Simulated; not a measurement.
Two states of Li2V3O8

```xyz
13
Lattice="-0.0567 3.9450 3.9530 4.1197 -0.0824 3.9787 4.1625 4.0135 -0.1252" Properties=species:S:1:pos:R:3 pbc="T T T"
V     4.1501    1.9545    1.9480
V     6.1581    5.9184    3.8154
V     2.0482    3.9612    1.9185
O     2.1416    2.0570    2.0544
O     6.0827    4.0298    3.9685
O     4.0853    3.8434    1.9500
O     4.2049    5.8370    3.9972
O     2.1269    3.8822    3.8724
O     6.0656    5.8259    5.7372
O     4.0336    2.0061    3.8134
O     4.1403    4.0612    5.8045
Li    1.0281    0.9642    1.0005
Li    7.1772    6.8688    6.8019
```

The numbers come from plane-wave PAW DFT: PBE, 420 eV, 4×4×4 (shifted by 0.5, 0, 0 steps) k points, fermi-dirac occupations (width 0.0349 eV). Nothing was relaxed.

State A: no moments (collinear spin). State B: V3 down (collinear spin).

Problem. Which state is lower, and how do they differ?

Solution. State B is lower by 2.8 meV an atom at zero smearing. So small a gap isn't resolved on this mesh where a state is a metal.

| state | free energy (meV/atom) | largest moment in a small sphere (μB) | net moment (μB/cell) | gap on mesh (eV) | pressure (GPa) | largest force (eV/Å) |
| --- | --- | --- | --- | --- | --- | --- |
| A | 2.5 | 0.00 | 0.00 | metal | -7.6 | 2.58 |
| B | 0.0 | 0.43 | 0.98 | metal | -7.3 | 2.58 |

Origin: a cell with a point defect, so it need not be a known compound. Caveats: semilocal functionals often miss the gap of such magnets; the k mesh is coarse if the cell is a metal; atoms or cell far from equilibrium; the input typed no starting moments; correlation that this level lacks may open a gap in such a compound; an odd electron count with no moments left, so an order that this cell can't hold may lie lower.

Of two timed runs behind this (inputs of 13 atoms), the shorter took 6.9 s of wall time and the longer 54 s, on 2 threads (processor not recorded). The program was a development build.
